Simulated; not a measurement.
TiO2 on the sites of the cubic fluorite structure (relaxed group Fm-3m), relaxed with r2SCAN: the symmetry is Fm-3m (No. 225, cubic); a = 4.794 Å in the conventional setting, 9.18 Å³ an atom. Ti is surrounded by 8 O at 2.08 Å; O is surrounded by 4 Ti at 2.08 Å. The primitive cell holds 3 atoms in 27.54 Å³. All values are calculated for a non-magnetic cell, which may be hypothetical.

Computed values: HSE06 (6×6×6) gives a least gap of 2.63 eV and a least direct gap of 3.35 eV. r2SCAN's ε∞ is 8.83.

Q: What is the density?

A: The cell holds 1 Ti, 2 O: M = 1×47.867 + 2×15.999 = 79.86 u in V = 27.54 Å³. ρ = 1.66054 × M/V = 1.66054 × 79.86/27.54 = 4.815 g/cm³, for the static r2SCAN lattice.

Q: At what wavelength does absorption set in by HSE06, excitons left aside?

A: λ = 1239.84 eV nm/E: 471 nm for the least gap, where it needs phonons and is weak, and 370 nm for direct transitions.

Q: What refractive index and reflectivity at normal incidence follow, below the gap and above the phonons?

A: n = √8.83 = 2.972; R = ((n − 1)/(n + 1))² = (1.972/3.972)² = 24.6 % a face.

The meshes of the hybrids are coarse, so their gaps aren't converged to the digits shown.

Time and hardware: 5 timed runs behind this (inputs of 3 atoms) took 1.3 to 36 s of wall time each (median 5.6 s), on 2 threads of AMD EPYC 7R13 (Zen 3), plus one NVIDIA H100 GPU for one of the runs. The hosts were shared, so the times are rough. The program was a development build.
